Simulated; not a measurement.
The elements of this relaxed trial crystal are hidden behind letters.

```
lattice vectors (Å)
   1.7590    1.0156    4.6445
  -1.7590    1.0156    4.6445
   0.0000   -2.0311    4.6445
fractional positions
X 0.7779 0.7779 0.7779
Z 0.9734 0.9734 0.9734
```

The calculation used an electronic-structure code, DFT PBE, scalar-relativistic, plane waves, PAW. Plane waves to 420 eV, an 18×18×18 mesh through Γ for the 2-atom cell and 0.10 eV Gaussian smearing; no spin polarisation.

| Quantity | Value |
| --- | --- |
| Space group | R3m (No. 160) |
| Conventional cell | a = 3.518 Å, c = 13.933 Å |
| Volume per atom | 24.89 Å³ |
| Density | 4.17 g/cm³ |
| Energy over the elements | −0.84 eV/atom |
| Gap on the 18×18×18 mesh of the 2-atom cell | 0 eV (a metal) |

Energies are uncorrected and count from the elements' standard states at the same level.

**Question.** X is a d-block element of period 4 and Z is a p-block element of period 4. Which elements are they?

**Answer.** X = Sc, Z = Br, so the formula is ScBr. Density times volume gives a mean mass of 4.17 × 24.89/1.6605 = 62.5 u per atom, and this set has 62.4 u. Around Sc lie 4 Br at 2.72–2.80 Å and 6 Sc at 3.52 Å; Br is surrounded by 4 Sc at 2.72–2.80 Å and 6 Br at 3.52 Å. Other sets within the hints have nearly the same mass, so mass alone doesn't settle it; this one was computed.

The cell is a metal run without spin; a magnetic state may lie lower. Symmetry constrained the relaxation, so the result can be a saddle point.

Wall-clock times with 2 atoms in the input, where recorded: PBE single point (2 runs), 1.9 to 13 s each; PBE cell relaxation (2 runs), 58 s to 9.5 min each. They ran on one thread of Intel Xeon Platinum 8488C (Sapphire Rapids). The times give a sense of scale, and aren't a controlled comparison. The hosts were shared, so the times are rough. The program was a development build.
